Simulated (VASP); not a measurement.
## Si2Ge: single point with PBE

Si2Ge, a sheet with vacuum:

```
CELL_PARAMETERS angstrom
4.29818 0.00000 0.00000
-2.14909 3.72233 0.00000
0.00000 0.00000 25.30404
ATOMIC_POSITIONS crystal
Si 0.33333 0.66667 0.27947
Si 0.66667 0.33333 0.27947
Ge 0.00000 0.00000 0.31539
```

The cell was built by a generator and needn't be a form met in nature.

The cell isn't the ideal one: species swapped into a sheet of the MB2-top type.

```yaml
Program: VASP 6.6.1
Task: single point
Functional: PBE
Potentials_or_basis: VASP PAW PBE potentials, release 64 (Si, Ge_d)
Cutoff: 520 eV
k_mesh: 6 × 6 × 1
Occupations: gaussian, width 0.1 eV
Spin: no spin polarisation
Dipole_correction: yes
Further_INCAR_settings: ALGO = Normal; EDIFF = 1e-06; NBANDS = 18
```

```yaml
Largest_force: 0.018 eV/Å
Band_gap_on_the_k_mesh: none (metal or under the smearing width)
```

Forces on the atoms (eV/Å):
```
Si   0.000  0.000  0.009
Si   0.000  0.000  0.009
Ge   0.000  0.000 -0.018
```

Levels at points of the mesh, in eV from the Fermi level:
```tsv
k point	band 8	band 9	band 10	band 11	band 12	band 13	band 14	band 15
(0.00, 0.00, 0.00)	-2.36	-2.36	-1.84	-1.84	-1.38	-0.70	0.78	3.98
(0.50, 0.00, 0.00)	-4.92	-4.61	-1.93	-1.27	1.60	2.89	4.63	5.28
```

It took 73 s on 1 thread of Intel(R) Xeon(R) Platinum 8259CL CPU @ 2.50GHz (Skylake/Cascade Lake), on a shared host, peak memory 0.45 GiB.
